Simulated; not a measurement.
# KCSN — ³⁹K NMR of the central transition

Cell: a structure deposited in the COD, ions relaxed with PBE at fixed cell.

```cif
data_KCSN
_symmetry_space_group_name_H-M 'Pbcm'
_symmetry_Int_Tables_number 57
_cell_length_a 6.6600
_cell_length_b 6.6350
_cell_length_c 7.5800
_cell_angle_alpha 90.000
_cell_angle_beta 90.000
_cell_angle_gamma 90.000
loop_
_atom_site_label
_atom_site_type_symbol
_atom_site_symmetry_multiplicity
_atom_site_Wyckoff_symbol
_atom_site_fract_x
_atom_site_fract_y
_atom_site_fract_z
K K 4 c 0.1985 0.7500 0.0000
C C 4 d 0.2318 0.2881 0.7500
S S 4 d 0.3998 0.1084 0.7500
N N 4 d 0.1092 0.4184 0.7500
```

One atom of each set is listed.

All values are calculated (DFT, r2SCAN, plane waves and PAW, scalar-relativistic, 500 eV cutoff, Γ-centred 4×4×4 k-points, Fermi–Dirac smearing 0.02 eV), not measured.

³⁹K has I = 3/2 and Q = 60.30 mb (Pyykkö 2018); at 16.4 T its Larmor frequency is ν₀ = 32.6 MHz. Only the quadrupole interaction is simulated: positions count from each site's isotropic chemical shift, and J coupling is left out, as are shift anisotropy and dipolar coupling, which fast spinning averages.

Task: Simulate the second-order pattern (fast magic-angle spinning, Gaussian broadening 0.02 kHz) of site K (4 N at 2.96–3.01 Å, 4 S at 3.32–3.41 Å; also 2 K at 3.79 Å).

Result: The calculation gives C_Q = -0.633 MHz and η = 0.13, so ν_Q = 0.316 MHz and the centre of gravity lies at -9.45 ppm (-0.308 kHz).

(offset (kHz), height): (-0.7979, 0), (-0.7652, 4), (-0.7325, 6), (-0.6998, 7), (-0.6671, 7), (-0.6344, 7), (-0.6017, 7), (-0.5690, 8), (-0.5363, 8), (-0.5036, 35), (-0.4709, 78), (-0.4382, 72), (-0.4055, 54), (-0.3729, 48), (-0.3402, 46), (-0.3075, 46), (-0.2748, 47), (-0.2421, 50), (-0.2094, 55), (-0.1767, 67), (-0.1440, 100), (-0.1113, 78), (-0.0786, 24), (-0.0459, 0)

The largest force is 0.8 eV/Å, so the atoms aren't at the calculated equilibrium and relaxing them would move these values. The database positions were far from equilibrium, so the relaxed structure may not be the compound's real one.

The run took 2.1 min of wall time (2.1 min of CPU time) and 1.4 GiB at its peak, on 1 thread of Intel Xeon Platinum 8488C (Sapphire Rapids) (x86_64; 48 cores open to the job, memory cap 2.5 GiB, no GPU), a shared host with a load of 0.9 a core.
